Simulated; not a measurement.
Theory: DFT PBE, scalar-relativistic, plane waves, PAW. All cells share a 420 eV cutoff and Γ-centred k meshes spaced at most about 0.3 Å⁻¹ (about 0.25 or finer for metals, 2π included). No spin polarisation in the final relaxations.

Temperature and zero-point effects are left out. All come from trial cells, and lower structures may exist.

Question: Order these relaxed structures of Li by energy, lowest first, with the energy over the lowest of them.
A.

```cif
data_structure
_symmetry_space_group_name_H-M 'C2/m'
_symmetry_Int_Tables_number 12
_cell_length_a 5.2904
_cell_length_b 3.0512
_cell_length_c 7.6971
_cell_angle_alpha 90.000
_cell_angle_beta 102.562
_cell_angle_gamma 90.000
_cell_volume 121.28
loop_
_atom_site_label
_atom_site_type_symbol
_atom_site_symmetry_multiplicity
_atom_site_Wyckoff_symbol
_atom_site_fract_x
_atom_site_fract_y
_atom_site_fract_z
_atom_site_occupancy
Li1 Li 4 i 0.77797 0.50000 0.33312 1
Li2 Li 2 b 0.00000 0.50000 0.00000 1
```

B.

```cif
data_structure
_symmetry_space_group_name_H-M 'P6/mmm'
_symmetry_Int_Tables_number 191
_cell_length_a 2.9372
_cell_length_b 2.9372
_cell_length_c 2.7100
_cell_angle_alpha 90.000
_cell_angle_beta 90.000
_cell_angle_gamma 120.000
_cell_volume 20.25
loop_
_atom_site_label
_atom_site_type_symbol
_atom_site_symmetry_multiplicity
_atom_site_Wyckoff_symbol
_atom_site_fract_x
_atom_site_fract_y
_atom_site_fract_z
_atom_site_occupancy
Li1 Li 1 a 0.00000 0.00000 0.00000 1
```

C.

```cif
data_structure
_symmetry_space_group_name_H-M 'P-6m2'
_symmetry_Int_Tables_number 187
_cell_length_a 3.0056
_cell_length_b 3.0056
_cell_length_c 7.7930
_cell_angle_alpha 90.000
_cell_angle_beta 90.000
_cell_angle_gamma 120.000
_cell_volume 60.97
loop_
_atom_site_label
_atom_site_type_symbol
_atom_site_symmetry_multiplicity
_atom_site_Wyckoff_symbol
_atom_site_fract_x
_atom_site_fract_y
_atom_site_fract_z
_atom_site_occupancy
Li1 Li 2 i 0.66667 0.33333 0.67698 1
Li2 Li 1 a 0.00000 0.00000 0.00000 1
```

D.

```cif
data_structure
_symmetry_space_group_name_H-M 'Pm-3m'
_symmetry_Int_Tables_number 221
_cell_length_a 5.4127
_cell_length_b 5.4127
_cell_length_c 5.4127
_cell_angle_alpha 90.000
_cell_angle_beta 90.000
_cell_angle_gamma 90.000
_cell_volume 158.58
loop_
_atom_site_label
_atom_site_type_symbol
_atom_site_symmetry_multiplicity
_atom_site_Wyckoff_symbol
_atom_site_fract_x
_atom_site_fract_y
_atom_site_fract_z
_atom_site_occupancy
Li1 Li 3 c 0.50000 0.50000 0.00000 1
Li2 Li 1 b 0.50000 0.50000 0.50000 1
Li3 Li 3 d 0.50000 0.00000 0.00000 1
```

Answer: A (0 meV/atom), C (24 meV/atom), B (68 meV/atom), D (204 meV/atom). Forms: A C2/m; C P-6m2; B simple hexagonal type, P6/mmm; D Pm-3m. Counting all near atoms (those within 1.25 times the shortest distance at each site; a slash parts the counts of unlike sites): A has Li 12; C has Li 10/12; B has Li 8; D has Li 4/6.

Cells relaxed within their symmetry can be saddle points. The C2/m cell of Li came from shaking the P-6m2 one. The part of the Crystallography Open Database at hand lists Li in space groups No. 166, 191, 194, 225, 229; sharing a group (P6/mmm) doesn't make a cell the listed structure. Some structure types and database cells were kept out of the candidates from the start, so a known form may be missing.

Run times: 4 of the runs behind this (PBE cell relaxation; inputs of 3 to 8 atoms) took 14 s to 1.9 min of wall time each, on one thread of various Arm Neoverse and Intel Xeon processors. Launch command of the longest: `dft run input.yaml --threads 1 --pin off --max-ram 2048MiB --backend cpu --events-out ev --progress --plain --runs-dir out`. The hosts were shared, so the times are rough. The program was a development build.
